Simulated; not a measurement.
Input

```yaml
crystal:
  lattice:
    - [2.3726388713, 0.0, 0.0]
    - [0.0, 2.3726388713, 0.0]
    - [0.0, 0.0, 3.6677198813]
  atoms:
    - { symbol: Fe, position: [1.0, 0.0, 0.0], spin: 1.755 }
    - { symbol: Fe, position: [0.5, 0.5, 0.5], spin: -1.755 }
hamiltonian:
  xc: rpbe
  pseudopotentials:
    kind: paw
    paw:
      Fe: "pseudopotentials/Fe.paw"
basis:
  ecutwfc: 420
  fft_grid_basis: typed
kpoints:
  mp_grid: { grid: [14, 14, 10], shift: [0, 0, 0] }
magnetization:
  spin_polarized: true
scf:
  occupations: { method: fermi_dirac, width: 0.05 }
  lower_state_search: "off"
output:
  stress: true
```

Output

```
Engine: dft, aarch64-unknown-linux-gnu
Pseudopotentials: kind: paw
Pseudopotential: Fe, paw, valence charge 16, recommended cutoff 420 eV (normal) 
Functional definition: RPBE
  parameter kappa = 0.804
  parameter beta = 0.06672455060314922
  exchange = rpbe_x(kappa = kappa, mu = beta*pi^2/3)
  correlation = pbe_c(beta = beta)
Crystal: 2 atoms, lattice volume = 20.647 Å³
Basis set: ecut = 420 eV, 401 PW (Γ)
Bands: 22, of which v1, the nominal top of the filled ones, is band 16 counted from 1 (15 counted from 0)
Symmetry: 16 space group operations
Space group: P4/mmm (ITA 123), of the structure as read, at distance tolerance 2.7e-5 Å
Magnetic group: BNS 123.350 (UNI 1010), of the structure as read, at distance tolerance 2.7e-5 Å
k-points: 216 of 1960
Non-local potential: Fe, projectors of the file, l = 0: 3, l = 1: 2, l = 2: 3, l = 3: 1
PAW form: soft (Blöchl's): semilocal exchange-correlation on the pseudo side does not see the compensation charge
PAW frozen core: Fe, regenerated for the run's functional, and the local potential with it (the file was generated under x = pbe(κ = 0.804, μ = 0.2195149727645171), c = pbe(β = 0.06672455060314922))
PAW one-centre angular grid: Fe, 590 points (default); XC on 64 Gauss nodes
Initial density: superposition of atomic densities (chi_scale 0.1, normalization cell)
Starting moments: Σ|m| = 3.51 μB on 2 of 2 sites
Starting magnetic order: antiferromagnet; a translation exchanges its spin sublattices: spin-degenerate at every k-point
Initial wavefunctions: pseudopotential atomic-orbital guess
Functional: x = rpbe, c = pbe(β = 0.06672455060314922)
the translation (0.5, 0.5, 0.5) carries every atom to within crystal.symmetry.tolerance of an atom of its element with the starting moment reversed, but both spin channels are solved: the dense FFT box has an odd point count along it
SCF iter   1: F=—  HF=-8970.388568 eV  |F-HF|=—  |Δ(HF+E_count)|=         —  Δρ=6.01e-2 (↑6.01e-2 ↓6.01e-2)  dr2=1.42e0  dr2_m=1.53e-1  M=0.000 μB ∫|m|=2.943 μB  β_m=0.30  ethr=3.10e-3  ⟨swp⟩=4.9  Hψ=36245  notcnv=0
SCF iter   2: F=—  HF=-8970.213110 eV  |F-HF|=—  |Δ(HF+E_count)|=   1.75e-1  Δρ=2.90e-2 (↑2.90e-2 ↓2.90e-2)  dr2=2.78e-1  dr2_m=6.31e-2  M=0.000 μB ∫|m|=2.987 μB  β_m=0.30  ethr=3.10e-3  ⟨swp⟩=2.3  Hψ=15368  notcnv=0  defer=74
SCF iter   3: F=—  HF=-8970.162635 eV  |F-HF|=—  |Δ(HF+E_count)|=   5.05e-2  Δρ=1.37e-2 (↑1.37e-2 ↓1.37e-2)  dr2=1.44e-2  dr2_m=3.04e-2  M=-0.000 μB ∫|m|=3.014 μB  β_m=0.30  ethr=8.68e-4  ⟨swp⟩=2.2  Hψ=14318  notcnv=0  defer=74
SCF iter   4: F=—  HF=-8970.172637 eV  |F-HF|=—  |Δ(HF+E_count)|=   1.00e-2  Δρ=1.03e-2 (↑1.03e-2 ↓1.01e-2)  dr2=2.66e-3  dr2_m=1.87e-2  M=0.001 μB ∫|m|=3.020 μB  β_m=1.00  ethr=4.50e-5  ⟨swp⟩=2.8  Hψ=20620  notcnv=0  defer=74
SCF iter   5: F=—  HF=-8970.197961 eV  |F-HF|=—  |Δ(HF+E_count)|=   2.53e-2  Δρ=3.57e-3 (↑3.57e-3 ↓2.81e-3)  dr2=3.59e-3  dr2_m=9.11e-4  M=-0.007 μB ∫|m|=3.043 μB  β_m=1.00  ethr=8.30e-6  ⟨swp⟩=2.0  Hψ=19293  notcnv=0  defer=73
SCF iter   6: F=—  HF=-8970.204326 eV  |F-HF|=—  |Δ(HF+E_count)|=   6.36e-3  Δρ=2.15e-3 (↑2.15e-3 ↓1.63e-3)  dr2=1.02e-3  dr2_m=1.62e-4  M=-0.003 μB ∫|m|=3.052 μB  β_m=1.00  ethr=8.30e-6  ⟨swp⟩=1.6  Hψ=11566  notcnv=0  defer=56
SCF iter   7: F=—  HF=-8970.209239 eV  |F-HF|=—  |Δ(HF+E_count)|=   4.91e-3  Δρ=1.71e-3 (↑1.71e-3 ↓1.61e-3)  dr2=9.14e-4  dr2_m=4.26e-5  M=-0.001 μB ∫|m|=3.055 μB  β_m=0.30  ethr=3.19e-6  ⟨swp⟩=1.2  Hψ=9795  notcnv=0  defer=52
Mixer restart at iter 7: flushing history
spin-set hold released at iteration 7 (site moments contracting): the magnetisation degrees of freedom join the quasi-Newton model from the next iteration; the mixer history was flushed
SCF iter   8: F=—  HF=-8970.212672 eV  |F-HF|=—  |Δ(HF+E_count)|=   3.43e-3  Δρ=1.24e-3 (↑1.24e-3 ↓1.18e-3)  dr2=3.80e-4  dr2_m=6.05e-5  M=-0.001 μB ∫|m|=3.056 μB  β_m=0.65  ethr=2.86e-6  ⟨swp⟩=1.1  Hψ=9710  notcnv=0  defer=50
SCF iter   9: F=—  HF=-8970.219032 eV  |F-HF|=—  |Δ(HF+E_count)|=   6.36e-3  Δρ=7.20e-3 (↑7.20e-3 ↓7.03e-3)  dr2=4.38e-2  dr2_m=5.68e-4  M=-0.031 μB ∫|m|=3.062 μB  β_m=0.37  ethr=1.19e-6  ⟨swp⟩=2.0  Hψ=18876  notcnv=0  defer=46  recentre
SCF iter  10: F=—  HF=-8970.216992 eV  |F-HF|=—  |Δ(HF+E_count)|=   2.04e-3  Δρ=1.19e-3 (↑9.67e-4 ↓1.19e-3)  dr2=6.89e-4  dr2_m=7.90e-5  M=0.003 μB ∫|m|=3.061 μB  β_m=0.40  ethr=1.19e-6  ⟨swp⟩=2.0  Hψ=18405  notcnv=0  defer=33
SCF iter  11: F=—  HF=-8970.217047 eV  |F-HF|=—  |Δ(HF+E_count)|=   5.42e-5  Δρ=4.48e-4 (↑4.43e-4 ↓4.48e-4)  dr2=2.90e-5  dr2_m=2.69e-5  M=-0.001 μB ∫|m|=3.063 μB  β_m=0.45  ethr=1.19e-6  ⟨swp⟩=1.2  Hψ=9990  notcnv=0  defer=32
SCF iter  12: F=—  HF=-8970.217069 eV  |F-HF|=—  |Δ(HF+E_count)|=   2.21e-5  Δρ=2.52e-4 (↑1.60e-4 ↓2.52e-4)  dr2=5.85e-6  dr2_m=6.78e-6  M=-0.000 μB ∫|m|=3.066 μB  β_m=0.59  ethr=9.07e-8  ⟨swp⟩=2.4  Hψ=15423  notcnv=0  defer=32
SCF iter  13: F=—  HF=-8970.217070 eV  |F-HF|=—  |Δ(HF+E_count)|=   1.65e-6  Δρ=1.39e-4 (↑1.39e-4 ↓1.29e-4)  dr2=1.45e-7  dr2_m=3.35e-6  M=-0.000 μB ∫|m|=3.068 μB  β_m=0.79  ethr=1.83e-8  ⟨swp⟩=2.5  Hψ=14418  notcnv=0  defer=32
SCF iter  14: F=—  HF=-8970.217072 eV  |F-HF|=—  |Δ(HF+E_count)|=   1.43e-6  Δρ=5.30e-5 (↑3.85e-5 ↓5.30e-5)  dr2=6.44e-7  dr2_m=1.14e-7  M=-0.000 μB ∫|m|=3.070 μB  β_m=0.71  ethr=3.13e-10  ⟨swp⟩=4.2  Hψ=32730  notcnv=0
SCF iter  15: F=-8970.217072 eV  HF=-8970.217072 eV  |F-HF|=9.62e-9  |Δ(HF+E_count)|=   9.70e-8  Δρ=1.19e-5 (↑7.74e-6 ↓1.19e-5)  dr2=2.55e-8  dr2_m=1.23e-8  M=-0.000 μB ∫|m|=3.070 μB  ethr=3.13e-10  ⟨swp⟩=2.7  Hψ=33385  notcnv=0
SCF 1 converged in 15 iterations: F = -8970.217072 eV  dr2 = 2.55e-8
SCF converged after 15 iterations
Magnetization: -0.0001 μB (16.0000 up, 16.0000 down)
Absolute magnetization: 3.0704 μB (∫|ρ↑−ρ↓|, with the PAW one-centre terms)
Spin contamination: 1.1120 ħ² per cell (⟨S²⟩ above its minimum at these occupations)
Per-site moments (μB) at R_I (Å): [(1.4733639676621886, 0.9787135344112501), (-1.4734661348251734, 0.9787135344112501)]
Free energy (F): -8970.217072 eV
Harris-Foulkes:  -8970.217072 eV  (|F-HF|=9.62e-9)
Internal energy: -8970.198292 eV  (E = F + TS)
E sigma→0 (E₀):  -8970.207682 eV
Entropy (-TS):   -0.018780 eV (-9.390 meV/atom)
Fermi energy:    21.110680 eV
--- Per-component energies (eV) ---
  E_band       = -358.297654
  E_kinetic    = 708.090449
  E_local      = -3885.114404  (includes V_loc(G=0)·N_el)
  E_nonlocal   = 428.590144
  E_hartree    = 1644.490084
  E_xc         = -238.757205
  E_vxc        = -307.287721  (∫ρ·V_xc dr)
  E_paw        = -2738.590415  (= ΣΔE_a)
  E_vpaw       = -591.558321  (= ΣTr[D̂ρ^β])
  E_aug_tail   = 0.001907  (compensation charges beyond the density's cutoff)
  E_ewald      = -4888.812614
  E_core_change = -0.096238  (= ΣΔE_core)
  E_smearing   = -0.018780  (= −TS)
  E_closure    = 0.000000  (closes the sum)
  Σ components = -8970.217072   (vs F -8970.217072, Δ=0.00e0)
--- Stress (GPa, compression-positive) ---
       20.053421       0.000000       0.000000
        0.000000      20.053421       0.000000
        0.000000       0.000000      12.707555
  P = ⅓ Tr σ = 17.6048 GPa (176.048 kbar)
```

Command:

```sh
dft run input.yaml --threads 2 --pin off --max-ram 5120MiB --backend cpu --events-out ev --progress --plain --runs-dir out
```

On 2 threads of Arm Neoverse V1 (shared host) this took about 12 s of wall time and 22 s of CPU time.
